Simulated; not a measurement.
Level of theory: DFT PBE, scalar-relativistic, plane waves, PAW. Cutoff 420 eV, Γ-centred meshes of about 0.25 Å⁻¹ or finer for metals and 0.3 Å⁻¹ for insulators (2π included), Gaussian smearing. No spin polarisation.

Structures of SiBr5, relaxed with PBE:

A.

```
Si Br
1.0
     8.62857    0.00000    0.00000
    -4.31428    7.47256    0.00000
     0.00000    0.00000   10.95728
Si Br
2 10
Direct
  0.66667 0.33333 0.27322
  0.33333 0.66667 0.72678
  0.00000 0.00000 0.10519
  0.00000 0.00000 0.89481
  0.52724 0.47276 0.20522
  0.52724 0.05448 0.20522
  0.94552 0.47276 0.20522
  0.66667 0.33333 0.47496
  0.05448 0.52724 0.79478
  0.47276 0.52724 0.79478
  0.47276 0.94552 0.79478
  0.33333 0.66667 0.52504
```

B.

```
Si Br
1.0
     6.46698    0.00000    0.00000
     0.00000    6.46698    0.00000
     0.00000    0.00000    6.46698
Si Br
1 5
Direct
  0.00000 0.00000 0.00000
  0.80153 0.80153 0.19847
  0.80153 0.19847 0.80153
  0.19847 0.80153 0.80153
  0.19847 0.19847 0.19847
  0.50000 0.50000 0.50000
```

With PBE the energies per atom relative to A are: B +200 meV.

Question: Does r2SCAN, as single points on these cells at 500 eV, keep the order?

Answer: The order stays A < B.

```csv
cell,group,"coarse PBE screen (meV/atom, to 10)","PBE, fine mesh (meV/atom)",r2SCAN at the PBE cell (meV/atom),r2SCAN pressure (GPa),gap PBE (eV),gap r2SCAN (eV)
A,P-3m1,0,0,0,-0.5,2.14,2.47
B,P-43m,180,200,217,-0.7,0.00,0.00
```

Energies count from A, gaps are read on the mesh, and pressure is positive in compression.

No dispersion correction is applied, so the spacing and binding between layers, chains or molecules are poorly described (P-3m1, P-43m), and this can change margins and order among such cells. Kohn–Sham gaps at this level usually fall short of measured ones. In P-43m an odd number of electrons in the primitive cell allows no gap without spin; a larger cell or a magnetic state could open one. Cells relaxed within their symmetry can be saddle points.

Wall time of the runs with 6 to 12 atoms in the input, where recorded: r2SCAN single point (2 runs), 50 s to 3.9 min each; PBE cell relaxation (2 runs), 59 s to 4.2 min each. They ran on one thread of Intel Xeon at 2.5 GHz (Skylake/Cascade Lake). Launch command: `dft run input.yaml --threads 1 --pin off --max-ram 2560MiB --backend cpu --events-out ev --progress --plain --runs-dir out`. This isn't a like-for-like benchmark. The hosts were shared, and the program was a development build.
